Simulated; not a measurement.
Method: DFT PBE, scalar-relativistic, plane waves, PAW. All cells share a 420 eV cutoff and Γ-centred k meshes spaced at most about 0.3 Å⁻¹ (about 0.25 or finer for metals, 2π included). Spin is collinear in cells that carry moments; the others ran without spin or lost their moments.

Temperature and zero-point effects are left out.

Two forms of WCl2F2 were relaxed alike.

1. (parallel moments up to 1.1 μB)

```
CELL_PARAMETERS angstrom
3.66589 0.00000 0.00000
-1.83294 3.17475 0.00000
0.00000 0.00000 8.03130
ATOMIC_POSITIONS crystal
W 0.00000 0.00000 0.00000
Cl 0.33333 0.66667 0.72663
Cl 0.66667 0.33333 0.27337
F 0.33333 0.66667 0.06249
F 0.66667 0.33333 0.93751
```

2. (no moments)

```
CELL_PARAMETERS angstrom
-2.68000 2.68000 3.03095
2.68000 -2.68000 3.03095
2.68000 2.68000 -3.03095
ATOMIC_POSITIONS crystal
W 0.00000 0.00000 0.00000
Cl 0.75000 0.25000 0.50000
Cl 0.25000 0.75000 0.50000
F 0.30141 0.30141 0.00000
F 0.69859 0.69859 0.00000
```

Question: Which would you expect to be lower, and how large is the difference?

Answer: Cell 2 is lower, by 10 meV/atom. Cell 1 has space group P-3m1 (No. 164), 18.7 Å³/atom and no gap on its mesh; cell 2 has space group I4/mmm (No. 139), 17.4 Å³/atom and no gap. Counting Cl or F atoms around W (for each partner element, those within 1.25 times its shortest distance or 1.15 times the sum of covalent radii, where it is the nearest in units of that sum or under 1.3; a plus sign parts groups by distance over the sum of covalent radii), cell 1 has W 6+6 and cell 2 has W 2+8. Their magnetic states differ too. Both come from invented guesses.

For metals, differences of a few meV/atom aren't resolved. No dispersion correction is applied, so the spacing and binding between layers, chains or molecules are poorly described (P-3m1), and this can change margins and order among such cells. These runs have no spin–orbit coupling, which can matter for W. A magnetic state wasn't ruled out in cells without spin, among them I4/mmm. Another magnetic order may lie lower. Cells relaxed within their symmetry can be saddle points.
